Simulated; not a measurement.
# linear Hg chain: period, moment and channels by functional

Aim: how far do the period, the moment and the conductance of the linear Hg chain depend on the functional, the datasets and spin-orbit coupling, and at what cost?

Method: DFT PBE, plane waves, PAW; relaxation of a chain's period, in the first sound run; inputs show where later runs differ.

## (1) The starting structure

The cell holds 1 atom: 1 Hg. Its edges and angles: a = 7.500 Å, b = 7.500 Å, c = 2.455 Å, α = 90.0°, β = 90.0°, γ = 90.0°. Vacuum lies along a and b. The structure's axis is c.

Structure file:

```cif
data_structure
_symmetry_space_group_name_H-M 'P 1'
_symmetry_Int_Tables_number 1
_cell_length_a 7.5000
_cell_length_b 7.5000
_cell_length_c 2.4552
_cell_angle_alpha 90.000
_cell_angle_beta 90.000
_cell_angle_gamma 90.000
_cell_volume 138.10
loop_
_atom_site_label
_atom_site_type_symbol
_atom_site_fract_x
_atom_site_fract_y
_atom_site_fract_z
_atom_site_occupancy
Hg1 Hg 0.50000 0.50000 0.00000 1
```

## (2) The relaxed wire, level PBE, cutoff 420 eV

Band widths follow the bond lengths, so the chain is relaxed first. The atoms and the third cell vector are free; the box across stays fixed as vacuum. Moments are seeded so that a magnetic state can form if it lies lower. A Fermi-Dirac smearing is set since the result may be a metal. The pressure printed is a third of the stress's trace over the whole box, vacuum included; only the stress along the axis is relaxed.

Contents of input.yaml:

```yaml
crystal:
  lattice:
    - [7.5, 0.0, 0.0]
    - [0.0, 7.5, 0.0]
    - [0.0, 0.0, 2.4552]
  atoms:
    - { symbol: Hg, position: [0.5, 0.5, 0.0], spin: 0.5 }
magnetization:
  spin_polarized: true
kpoints:
  mp_grid: { grid: [1, 1, 33] }
scf:
  occupations: { method: fermi_dirac, width: 0.05 }
hamiltonian:
  xc: pbe
relax:
  cell: { fix: [a, b, alpha, beta, gamma] }
  max_steps: 60
```

Run with:

```console
$ dft run input.yaml --threads 4 --pin off --max-ram 8192MiB --backend cpu --events-out ev --progress --plain --runs-dir out
```

Numbers of over 12 decimals in the logs are rounded to 6 here.

The log of the run:

```text
Engine: dft, aarch64-unknown-linux-gnu
Pseudopotentials: kind: paw
Pseudopotential: Hg, paw, valence charge 20, recommended cutoff 420 eV (normal), Hg.paw
Functional definition: PBE
  parameter kappa = 0.804
  parameter beta = 0.066725
  exchange = pbe_x(kappa = kappa, mu = beta*pi^2/3)
  correlation = pbe_c(beta = beta)
Crystal: 1 atoms, lattice volume = 138.105 Å³
Basis set: ecut = 420 eV, 2681 PW (Γ), exchange–correlation on 108×108×36 points (8 copies of the dense FFT grid, shifted against one another)
Bands: 15, of which v1, the nominal top of the filled ones, is band 10 counted from 1 (9 counted from 0)
Symmetry: 16 space group operations
Space group: P4/mmm (ITA 123), of the structure as read, at distance tolerance 5.2e-5 Å
Magnetic group: BNS 123.339 (UNI 999), of the structure as read, at distance tolerance 5.2e-5 Å
k-points: 17 of 33
Non-local potential: Hg, projectors of the file, l = 0: 3, l = 1: 2, l = 2: 2, l = 3: 1
PAW form: soft (Blöchl's): semilocal exchange-correlation on the pseudo side does not see the compensation charge
PAW one-centre angular grid: Hg, 590 points (default); XC on 64 Gauss nodes
Initial density: superposition of atomic densities (neutral atoms: chi_scale 0, normalization atom)
Starting moments: Σ|m| = 0.5 μB on 1 of 1 site
Initial wavefunctions: pseudopotential atomic-orbital guess
Functional: x = pbe(κ = 0.804, μ = 0.219515), c = pbe(β = 0.066725)
iter 1 solved again at ethr=6.18e-4 eV; its pass at ethr=3.10e-3 eV (dr2=1.24e-1 eV) is discarded
SCF iter   1: F=—  HF=-13812.595793 eV  |F-HF|=—  |Δ(HF+E_count)|=         —  Δρ=1.46e-2 (↑1.46e-2 ↓8.35e-3)  dr2=1.28e-1  dr2_m=1.45e-1  M=0.061 μB ∫|m|=0.061 μB  β_m=0.30  ethr=6.18e-4  ⟨swp⟩=1.0  Hψ=3574  notcnv=0
preconditioner: auto → LDOS  [metal: Δε(μ)=0.043 eV  Ē_g=11.232 eV  σ=0.050 eV  W_gap=0.21  n_scr=20 (ndim 8)  ℏωp=10.9 eV  f_vac=0.724  D(μ)=1.50/eV (n_scr^D=8)]
spin=Collinear: LDOS preconditioning applied to the charge; magnetization (m = ρ↑ − ρ↓) channel mixes plain (no charge-response kernel on spin).
SCF iter   2: F=—  HF=-13812.588175 eV  |F-HF|=—  |Δ(HF+E_count)|=   7.62e-3  Δρ=9.18e-3 (↑9.18e-3 ↓7.10e-3)  dr2=3.24e-2  dr2_m=7.42e-2  M=0.053 μB ∫|m|=0.053 μB  β_m=0.30  ethr=6.18e-4  ⟨swp⟩=2.6  Hψ=831  notcnv=0
SCF iter   3: F=—  HF=-13812.592862 eV  |F-HF|=—  |Δ(HF+E_count)|=   4.69e-3  Δρ=5.83e-3 (↑5.43e-3 ↓5.83e-3)  dr2=5.18e-3  dr2_m=3.78e-2  M=0.047 μB ∫|m|=0.047 μB  β_m=0.30  ethr=1.62e-4  ⟨swp⟩=2.4  Hψ=981  notcnv=0  defer=9
SCF iter   4: F=—  HF=-13812.597768 eV  |F-HF|=—  |Δ(HF+E_count)|=   4.91e-3  Δρ=3.95e-3 (↑3.95e-3 ↓3.88e-3)  dr2=2.24e-4  dr2_m=1.93e-2  M=0.041 μB ∫|m|=0.041 μB  β_m=0.30  ethr=2.59e-5  ⟨swp⟩=2.8  Hψ=983  notcnv=0  defer=16
SCF iter   5: F=—  HF=-13812.600115 eV  |F-HF|=—  |Δ(HF+E_count)|=   2.35e-3  Δρ=2.80e-3 (↑2.79e-3 ↓2.80e-3)  dr2=1.04e-4  dr2_m=9.86e-3  M=0.037 μB ∫|m|=0.037 μB  β_m=0.30  ethr=1.12e-6  ⟨swp⟩=2.1  Hψ=796  notcnv=0  defer=16
SCF iter   6: F=—  HF=-13812.601414 eV  |F-HF|=—  |Δ(HF+E_count)|=   1.30e-3  Δρ=2.00e-3 (↑2.00e-3 ↓1.99e-3)  dr2=6.41e-6  dr2_m=5.04e-3  M=0.033 μB ∫|m|=0.034 μB  β_m=0.30  ethr=5.21e-7  ⟨swp⟩=2.0  Hψ=848  notcnv=0  defer=16
SCF iter   7: F=—  HF=-13812.601978 eV  |F-HF|=—  |Δ(HF+E_count)|=   5.64e-4  Δρ=1.43e-3 (↑1.42e-3 ↓1.43e-3)  dr2=2.15e-6  dr2_m=2.58e-3  M=0.031 μB ∫|m|=0.031 μB  β_m=0.30  ethr=3.20e-8  ⟨swp⟩=2.5  Hψ=779  notcnv=0  defer=16
Mixer restart at iter 7: flushing history
spin-set hold released at iteration 7 (site moments contracting): the magnetisation degrees of freedom join the quasi-Newton model from the next iteration; the mixer history was flushed
SCF iter   8: F=—  HF=-13812.602267 eV  |F-HF|=—  |Δ(HF+E_count)|=   2.89e-4  Δρ=1.02e-3 (↑1.02e-3 ↓1.02e-3)  dr2=1.26e-6  dr2_m=1.32e-3  M=0.028 μB ∫|m|=0.028 μB  β_m=0.65  ethr=1.08e-8  ⟨swp⟩=2.1  Hψ=746  notcnv=0  defer=16
SCF iter   9: F=—  HF=-13812.602588 eV  |F-HF|=—  |Δ(HF+E_count)|=   3.21e-4  Δρ=3.09e-5 (↑2.92e-5 ↓3.09e-5)  dr2=1.30e-7  dr2_m=1.13e-6  M=0.019 μB ∫|m|=0.021 μB  β_m=0.82  ethr=6.29e-9  ⟨swp⟩=3.1  Hψ=1028  notcnv=0  defer=16
SCF iter  10: F=—  HF=-13812.602546 eV  |F-HF|=—  |Δ(HF+E_count)|=   4.22e-5  Δρ=2.72e-5 (↑2.44e-5 ↓2.72e-5)  dr2=4.89e-8  dr2_m=8.34e-7  M=0.016 μB ∫|m|=0.017 μB  β_m=0.91  ethr=5.00e-10  ⟨swp⟩=5.0  Hψ=1686  notcnv=0
SCF iter  11: F=—  HF=-13812.602559 eV  |F-HF|=—  |Δ(HF+E_count)|=   1.24e-5  Δρ=2.09e-5 (↑2.09e-5 ↓1.62e-5)  dr2=2.86e-7  dr2_m=3.74e-7  M=0.010 μB ∫|m|=0.011 μB  β_m=0.96  ethr=2.44e-10  ⟨swp⟩=5.3  Hψ=1770  notcnv=0
SCF iter  12: F=—  HF=-13812.602567 eV  |F-HF|=—  |Δ(HF+E_count)|=   8.73e-6  Δρ=5.92e-6 (↑3.38e-6 ↓5.92e-6)  dr2=8.52e-8  dr2_m=1.09e-8  M=0.001 μB ∫|m|=0.001 μB  β_m=0.98  ethr=2.44e-10  ⟨swp⟩=2.1  Hψ=1996  notcnv=0
SCF iter  13: F=—  HF=-13812.602567 eV  |F-HF|=—  |Δ(HF+E_count)|=   4.40e-8  Δρ=1.30e-6 (↑1.30e-6 ↓8.91e-7)  dr2=5.45e-9  dr2_m=8.11e-10  M=0.000 μB ∫|m|=0.000 μB  β_m=0.99  ethr=2.44e-10  ⟨swp⟩=4.1  Hψ=1480  notcnv=0
SCF iter  14: F=—  HF=-13812.602567 eV  |F-HF|=—  |Δ(HF+E_count)|=   1.36e-8  Δρ=4.03e-7 (↑4.03e-7 ↓2.82e-7)  dr2=6.07e-10  dr2_m=6.80e-11  M=0.000 μB ∫|m|=0.000 μB  β_m=0.99  ethr=2.73e-11  ⟨swp⟩=3.6  Hψ=1220  notcnv=0
SCF iter  15: F=-13812.602567 eV  HF=-13812.602567 eV  |F-HF|=0.00e0  |Δ(HF+E_count)|=   1.78e-9  Δρ=4.92e-8 (↑4.92e-8 ↓3.98e-8)  dr2=5.38e-12  dr2_m=9.27e-13  M=0.000 μB ∫|m|=0.000 μB  ethr=3.04e-12  ⟨swp⟩=3.1  Hψ=1203  notcnv=0
WARN: the starting moments were not kept: the SCF closed with an absolute magnetisation of 1.7e-5 μB, where they sum to 0.5 μB in size (1 site). That is at most 0.1 of that sum. Measured as dr2_m measures the in/out step, that magnetisation stands 1.4e-11 eV from none, at or under the dr2_threshold of 1.0e-7 eV: it is no larger than a step whose dr2_m would equal this threshold. The system may hold no moment; this SC [...]
SCF 1 converged in 15 iterations: F = -13812.602567 eV  dr2 = 5.38e-12
  greatest PAW one-centre occupation: 1.000 electrons in one spin orbital (limit 2), on the Hg atom at site 0 (counted from 0), in its partial waves of l = 0
relax step   1: F+E_penalty+E_count = -13812.60256729 eV  Δ(F+E_penalty+E_count) = +0.000e0 eV  max|allowed force component| = 0.000e0 eV/Å  Δτ_max = 0.0000 Å  P = +3.180 GPa  Ω = 138.105 Å³  fix = [a, b, alpha, beta, gamma]  reactions: a -0.022, b -0.022 GPa  (15 SCF iters, dr2 threshold 1.00e-7 eV, accepted)
Crystal: 1 atoms, lattice volume = 144.838 Å³
[...]
relax step  14: F+E_penalty+E_count = -13813.33089276 eV  Δ(F+E_penalty+E_count) = -2.098e-3 eV  max|allowed force component| = 0.000e0 eV/Å  Δτ_max = 0.0000 Å  P = -0.040 GPa  Ω = 192.842 Å³  fix = [a, b, alpha, beta, gamma]  reactions: a -0.090, b -0.090 GPa  stress off target by 6.13e-2 GPa on what of the cell is left free  SCF on the basis re-selected at this cell (its energy is not comparable with the rows above)  (13 SCF iters)
relax step  15: F+E_penalty+E_count = -13813.33148760 eV  Δ(F+E_penalty+E_count) = -5.948e-4 eV  max|allowed force component| = 0.000e0 eV/Å  Δτ_max = 0.0000 Å  P = -0.048 GPa  Ω = 195.180 Å³  energy of the carried Pulay correction = -9.508e-5 eV  fix = [a, b, alpha, beta, gamma]  reactions: a -0.089, b -0.089 GPa  (6 SCF iters, dr2 threshold 9.40e-9 eV, accepted)
relax step  16: F+E_penalty+E_count = -13813.33174074 eV  Δ(F+E_penalty+E_count) = -2.531e-4 eV  max|allowed force component| = 0.000e0 eV/Å  Δτ_max = 0.0000 Å  P = -0.057 GPa  Ω = 198.129 Å³  energy of the carried Pulay correction = -2.125e-4 eV  fix = [a, b, alpha, beta, gamma]  reactions: a -0.088, b -0.088 GPa  (6 SCF iters, accepted)
relax step  17: F+E_penalty+E_count = -13813.33173029 eV  Δ(F+E_penalty+E_count) = +1.045e-5 eV  max|allowed force component| = 0.000e0 eV/Å  Δτ_max = 0.0000 Å  P = -0.058 GPa  Ω = 198.924 Å³  energy of the carried Pulay correction = -2.436e-4 eV  fix = [a, b, alpha, beta, gamma]  reactions: a -0.088, b -0.088 GPa  (6 SCF iters, accepted)
iter 1 solved again at ethr=1.82e-8 eV; its pass at ethr=3.10e-3 eV (dr2=3.64e-6 eV) is discarded
SCF iter   1: F=—  HF=-13813.329482 eV  |F-HF|=—  |Δ(HF+E_count)|=         —  Δρ=6.09e-5 (↑6.09e-5 ↓6.09e-5)  dr2=1.37e-6  dr2_m=1.99e-13  M=0.000 μB ∫|m|=0.000 μB  β_m=0.30  ethr=1.82e-8  ⟨swp⟩=4.0  Hψ=4144  notcnv=0
preconditioner: auto → none  [insulator: Δε(μ)=3.196 eV  Ē_g=9.738 eV  σ=0.050 eV  W_gap=1.00  n_scr=14 (ndim 8)  ℏωp=9.1 eV  f_vac=0.733  D(μ)=0.00/eV (n_scr^D=0)  ε∞_Penn≈1.9]
SCF iter   2: F=—  HF=-13813.330629 eV  |F-HF|=—  |Δ(HF+E_count)|=   1.15e-3  Δρ=4.24e-5 (↑4.24e-5 ↓4.24e-5)  dr2=4.79e-7  dr2_m=9.34e-14  M=0.000 μB ∫|m|=0.000 μB  β_m=0.48  ethr=6.84e-9  ⟨swp⟩=2.0  Hψ=842  notcnv=0
SCF iter   3: F=—  HF=-13813.331732 eV  |F-HF|=—  |Δ(HF+E_count)|=   1.10e-3  Δρ=1.22e-5 (↑1.22e-5 ↓1.22e-5)  dr2=7.97e-8  dr2_m=1.07e-14  M=0.000 μB ∫|m|=0.000 μB  β_m=0.64  ethr=2.40e-9  ⟨swp⟩=3.0  Hψ=912  notcnv=0
SCF iter   4: F=—  HF=-13813.331833 eV  |F-HF|=—  |Δ(HF+E_count)|=   1.01e-4  Δρ=3.42e-6 (↑3.42e-6 ↓3.42e-6)  dr2=2.85e-8  dr2_m=1.90e-15  M=0.000 μB ∫|m|=0.000 μB  β_m=0.82  ethr=3.98e-10  ⟨swp⟩=3.0  Hψ=912  notcnv=0
SCF iter   5: F=—  HF=-13813.331864 eV  |F-HF|=—  |Δ(HF+E_count)|=   3.04e-5  Δρ=4.53e-7 (↑4.53e-7 ↓4.53e-7)  dr2=4.05e-9  dr2_m=1.35e-15  M=0.000 μB ∫|m|=0.000 μB  β_m=0.79  ethr=1.43e-10  ⟨swp⟩=3.0  Hψ=912  notcnv=0
SCF iter   6: F=—  HF=-13813.331864 eV  |F-HF|=—  |Δ(HF+E_count)|=   1.34e-7  Δρ=1.02e-7 (↑1.02e-7 ↓1.02e-7)  dr2=2.11e-10  dr2_m=9.90e-17  M=0.000 μB ∫|m|=0.000 μB  β_m=0.89  ethr=2.02e-11  ⟨swp⟩=2.0  Hψ=672  notcnv=0
SCF iter   7: F=—  HF=-13813.331945 eV  |F-HF|=—  |Δ(HF+E_count)|=   8.10e-5  Δρ=3.60e-7 (↑3.60e-7 ↓3.60e-7)  dr2=2.92e-9  dr2_m=1.07e-18  M=0.000 μB ∫|m|=0.000 μB  β_m=0.89  ethr=1.06e-12  ⟨swp⟩=4.0  Hψ=986  notcnv=0
SCF iter   8: F=—  HF=-13813.331945 eV  |F-HF|=—  |Δ(HF+E_count)|=  2.86e-10  Δρ=3.46e-7 (↑3.46e-7 ↓3.46e-7)  dr2=2.68e-9  dr2_m=3.18e-18  M=0.000 μB ∫|m|=0.000 μB  β_m=0.94  ethr=1.06e-12  ⟨swp⟩=1.7  Hψ=534  notcnv=0
SCF iter   9: F=—  HF=-13813.331945 eV  |F-HF|=—  |Δ(HF+E_count)|=  9.71e-10  Δρ=2.61e-7 (↑2.61e-7 ↓2.61e-7)  dr2=1.50e-9  dr2_m=1.43e-18  M=0.000 μB ∫|m|=0.000 μB  β_m=0.97  ethr=1.06e-12  ⟨swp⟩=2.3  Hψ=702  notcnv=0
SCF iter  10: F=—  HF=-13813.331945 eV  |F-HF|=—  |Δ(HF+E_count)|=  7.60e-10  Δρ=2.23e-7 (↑2.23e-7 ↓2.23e-7)  dr2=1.13e-9  dr2_m=1.12e-19  M=0.000 μB ∫|m|=0.000 μB  β_m=0.99  ethr=1.06e-12  ⟨swp⟩=2.0  Hψ=544  notcnv=0
SCF iter  11: F=—  HF=-13813.331945 eV  |F-HF|=—  |Δ(HF+E_count)|=   1.02e-9  Δρ=6.54e-8 (↑6.54e-8 ↓6.54e-8)  dr2=9.80e-11  dr2_m=4.78e-20  M=0.000 μB ∫|m|=0.000 μB  β_m=0.99  ethr=1.06e-12  ⟨swp⟩=2.0  Hψ=714  notcnv=0
SCF iter  12: F=-13813.331945 eV  HF=-13813.331945 eV  |F-HF|=3.64e-12  |Δ(HF+E_count)|=  9.28e-11  Δρ=1.17e-8 (↑1.17e-8 ↓1.17e-8)  dr2=3.09e-12  dr2_m=8.16e-22  M=0.000 μB ∫|m|=0.000 μB  ethr=1.00e-12  ⟨swp⟩=4.0  Hψ=2052  notcnv=0
the starting moments were not kept: the SCF closed with an absolute magnetisation of 4.9e-12 μB, where they sum to 0.5 μB in size (1 site). That is at most 0.1 of that sum. Measured as dr2_m measures the in/out step, that magnetisation stands 0 eV from none, at or under the dr2_threshold of 1.0e-11 eV: it is no larger than a step whose dr2_m would equal this threshold.
SCF 18 converged in 12 iterations: F = -13813.331945 eV  dr2 = 3.09e-12
relax step  18: F+E_penalty+E_count = -13813.33194507 eV  Δ(F+E_penalty+E_count) = -2.148e-4 eV  max|allowed force component| = 0.000e0 eV/Å  Δτ_max = 0.0000 Å  P = -0.059 GPa  Ω = 198.924 Å³  fix = [a, b, alpha, beta, gamma]  reactions: a -0.089, b -0.089 GPa  stress off target by 7.91e-4 GPa on what of the cell is left free  SCF on the basis re-selected at this cell (its energy is not comparable with the rows above)  (12 SCF iters)
basis re-selected at this cell: Δ(F+E_penalty+E_count) = -2.148e-4 eV, ΔP = -0.001 GPa vs the last step (what re-selecting the basis moved, of the pressure what is left beyond the Pulay correction that the steps carried, after the strain that the cell walked since its last selection, with what the two solves' SCF thresholds leave and, on support functions, any second-order correction that the steps lacked; it is no measure of the basis error at this ecutwfc). This SCF's stress stands 7.91e-4 GPa from its target on what of the cell is left free (relax.cell.stress_tol is 5.00e-2 GPa) and its largest allowed force component is 0.00e0 eV/Å (relax.f_tol is 1.00e-2 eV/Å): [rest of the remark cut]
SCF converged after 12 iterations
Magnetization: 0.0000 μB (10.0000 up, 10.0000 down)
Absolute magnetization: 0.0000 μB (∫|ρ↑−ρ↓|, with the PAW one-centre terms)
Spin contamination: 0.0000 ħ² per cell (⟨S²⟩ above its minimum at these occupations)
Per-site moments (μB) at R_I (Å): [(-6.729036987837911e-13, 1.458775)]
Free energy (F): -13813.331945 eV
Harris-Foulkes:  -13813.331945 eV  (|F-HF|=3.64e-12)
Internal energy: -13813.331945 eV  (E = F + TS)
E sigma→0 (E₀):  -13813.331945 eV
Fermi energy:    -1.770724 eV
--- Per-component energies (eV) ---
  E_band       = -703.959910
  E_kinetic    = 605.384738
  E_local      = -5778.315313  (includes V_loc(G=0)·N_el)
  E_nonlocal   = 73.145981
  E_hartree    = 2551.592901
  E_xc         = -219.689040
  E_vxc        = -260.956048  (∫ρ·V_xc dr)
  E_paw        = -9946.596143  (= ΣΔE_a)
  E_vpaw       = -446.405848  (= ΣTr[D̂ρ^β])
  E_aug_tail   = 0.000928  (compensation charges beyond the density's cutoff)
  E_ewald      = -1098.855997
  E_smearing   = -0.000000  (= −TS)
  E_closure    = -0.000000  (closes the sum)
  Σ components = -13813.331945   (vs F -13813.331945, Δ=0.00e0)
--- Forces (eV/Å), atoms counted from 1 ---
  atom   1  Hg     0.00000000     0.00000000     0.00000000
  max |Σ_I F_I| component: 1.77e-28 eV/Å
--- Stress (GPa, compression-positive) ---
       -0.088758       0.000000       0.000000
        0.000000      -0.088758       0.000000
        0.000000       0.000000      -0.000791
  P = ⅓ Tr σ = -0.0594 GPa (-0.594 kbar)
--- Relaxed structure (15 steps of the walk, 15 accepted, 3 SCFs on fresh bases) ---
  F+E_penalty+E_count = -13813.33194507 eV   max|allowed force component| = 0.000e0 eV/Å   (the final SCF, on the basis selected at the relaxed cell)
  cell:  # Å, volume = 198.9238 Å³
    - [7.5, 0.0, 0.0]
    - [0.0, 7.5, 0.0]
    - [0.0, 0.0, 3.536424]
  atoms:
    - { symbol: Hg, position: [0.5, 0.5, 0.0] }
```

The job ended after 21 s (4 threads of Arm Neoverse V2, shared host; peak memory 0.45 GiB).

Step by step:

| step | energy less that of the first step (eV) | largest force component (eV/Å) | pressure (GPa) | volume (Å³) |
| --- | --- | --- | --- | --- |
| 1 | 0.0000 | 0.0000 | 3.18 | 138.10 |
| 2 | -0.2904 | 0.0000 | 1.63 | 144.84 |
| 3 | -0.4598 | 0.0000 | 1.02 | 151.57 |
| 4 | -0.5712 | 0.0000 | 0.60 | 158.48 |
| 5 | -0.6316 | 0.0000 | 0.19 | 165.38 |
| 6 | -0.6432 | 0.0000 | -0.12 | 170.24 |
| 7 | -0.6433 | 0.0000 | -0.10 | 169.94 |
| 8* | -0.6770 | 0.0000 | 0.23 | 169.94 |
| 9 | -0.6979 | 0.0000 | 0.13 | 174.58 |
| 10 | -0.7160 | 0.0000 | 0.04 | 181.32 |
| 11 | -0.7247 | 0.0000 | -0.02 | 188.22 |
| 12 | -0.7262 | 0.0000 | -0.06 | 192.37 |
| 13 | -0.7262 | 0.0000 | -0.06 | 192.84 |
| 14* | -0.7283 | 0.0000 | -0.04 | 192.84 |
| 15 | -0.7289 | 0.0000 | -0.05 | 195.18 |
| 16 | -0.7292 | 0.0000 | -0.06 | 198.13 |
| 17 | -0.7292 | 0.0000 | -0.06 | 198.92 |
| 18* | -0.7294 | 0.0000 | -0.06 | 198.92 |

Relaxation steps marked * repeat the geometry before them on a plane-wave basis chosen anew for their cell, so energy and pressure can jump there.

| cell as run | before | after | change |
| --- | --- | --- | --- |
| c (Å) | 2.455 | 3.536 | +44.0 % |

The relaxed structure:

```cif
data_structure
_symmetry_space_group_name_H-M 'P 1'
_symmetry_Int_Tables_number 1
_cell_length_a 7.5000
_cell_length_b 7.5000
_cell_length_c 3.5364
_cell_angle_alpha 90.000
_cell_angle_beta 90.000
_cell_angle_gamma 90.000
_cell_volume 198.92
loop_
_atom_site_label
_atom_site_type_symbol
_atom_site_fract_x
_atom_site_fract_y
_atom_site_fract_z
_atom_site_occupancy
Hg1 Hg 0.50000 0.50000 0.00000 1
```

Numbers from this step:

```
cell length along the wire : 3.536 Å
```

The cell's length comes to 3.536 Å with no moment. That is +44 % against the start, more than a small adjustment.

The cell grew by 44.0 % in its periodic edges.

[end of part 1 of 4]

[Logs are printed without paths, hosts, clocks, repeated set-up lines and the standing remarks that a program may print on its own settings, such as how far it seeks lower states.]

[Hosts, paths, dates, database ids (printed as entryN), source tags and the programs' standing remarks are cut or masked in the printed files.]
